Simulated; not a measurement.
Method: DFT PBE, scalar-relativistic, plane waves, PAW. All cells share a 420 eV cutoff and Γ-centred k meshes spaced at most about 0.3 Å⁻¹ (about 0.25 or finer for metals, 2π included). Spin is collinear.

These are static total energies at zero pressure.

Two relaxed structures of GdSc₂F₃:

1. (parallel moments up to 6.5 μB, with smaller opposite ones on Sc)

```
CELL_PARAMETERS angstrom
6.18107 0.00000 0.00000
-3.09053 5.35296 0.00000
0.00000 0.00000 4.19269
ATOMIC_POSITIONS crystal
Sc 0.33333 0.66667 0.50000
Sc 0.66667 0.33333 0.50000
Gd 0.00000 0.00000 0.00000
F 0.33333 0.66667 0.00000
F 0.66667 0.33333 0.00000
F 0.00000 0.00000 0.50000
```

2. (parallel moments up to 7.7 μB)

```
CELL_PARAMETERS angstrom
5.51250 0.00000 0.00000
-2.75625 4.77396 0.00000
0.00000 0.00000 5.44090
ATOMIC_POSITIONS crystal
Gd 0.00000 0.00000 0.50000
Sc 0.66667 0.33333 0.76963
Sc 0.33333 0.66667 0.23037
F 0.50000 0.50000 0.00000
F 0.00000 0.50000 0.00000
F 0.50000 0.00000 0.00000
```

Task: Which would you expect to be lower, and how large is the difference?

Result: Cell 1 is lower, by 29 meV/atom. Cell 1 has space group P6/mmm (No. 191), 23.1 Å³/atom and no gap on its mesh; cell 2 has space group P-3m1 (No. 164), 23.9 Å³/atom and no gap. Counting F atoms around Gd and Sc (those within 1.25 times the shortest such distance or 1.15 times the sum of covalent radii; the shortest distance is added where it is long for a bond), cell 1 has Gd 2, Sc 2 and cell 2 has Gd 12 from 3.9 Å, Sc 3. The denser one is the lower, and pressure would at first widen the difference. Both come from invented guesses. The lowest form computed isn't among them: it has space group P6/mmm (No. 191), 22.2 Å³/atom and lies 268 meV/atom below the best shown. The two hold different spin states, and a Hubbard U can change their order.

For metals, differences of a few meV/atom aren't resolved. In such compounds of Gd a zero gap at this level may well be an artefact, since no Hubbard U is applied. Another magnetic order may lie lower. Cells relaxed within their symmetry can be saddle points. Some structure types and database cells were kept out of the candidates from the start, so a known form may be missing.
